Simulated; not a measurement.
**Relaxing Tl₂Se**

Level of theory: DFT PBE, scalar-relativistic, plane waves, PAW. Cutoff 420 eV, Γ-centred k mesh, Gaussian smearing, no spin polarisation in the final step.

A relaxed cell is given with its space group left out.

```
CELL_PARAMETERS angstrom
9.10461 0.00000 0.00000
0.00000 9.10461 0.00000
0.00000 0.00000 4.29960
ATOMIC_POSITIONS crystal
Tl 0.34365 0.34365 0.00000
Tl 0.15635 0.84365 0.50000
Tl 0.65635 0.65635 0.00000
Tl 0.84365 0.15635 0.50000
Se 0.00000 0.00000 0.00000
Se 0.50000 0.50000 0.50000
```

Energies over the elements count from the elements' standard structures at the same level, with no empirical corrections.

Q: What space group does it have?

A: P4_2/mnm (No. 136). Conventional cell: a = 9.105 Å, c = 4.300 Å. Around Tl lie 2 Se at 2.95 Å; Se is coordinated by 4 Tl at 2.95 Å.

Q: How far does it lie from the elements in energy?

A: -0.182 eV/atom.

Q: Is it a metal?

A: No, the gap on the 4×4×6 mesh is 0.71 eV.

The final run used a 4×4×6 mesh on its 6-atom cell and 0.02 eV smearing. Weakly bound directions are ill-defined at this level, which has no dispersion term. Spin–orbit coupling is left out. The cell came from a trial start, so Tl₂Se may not exist in this structure.

Cost: 4 runs of about 17 core-minutes in all, on Arm Neoverse V1 (shared hosts).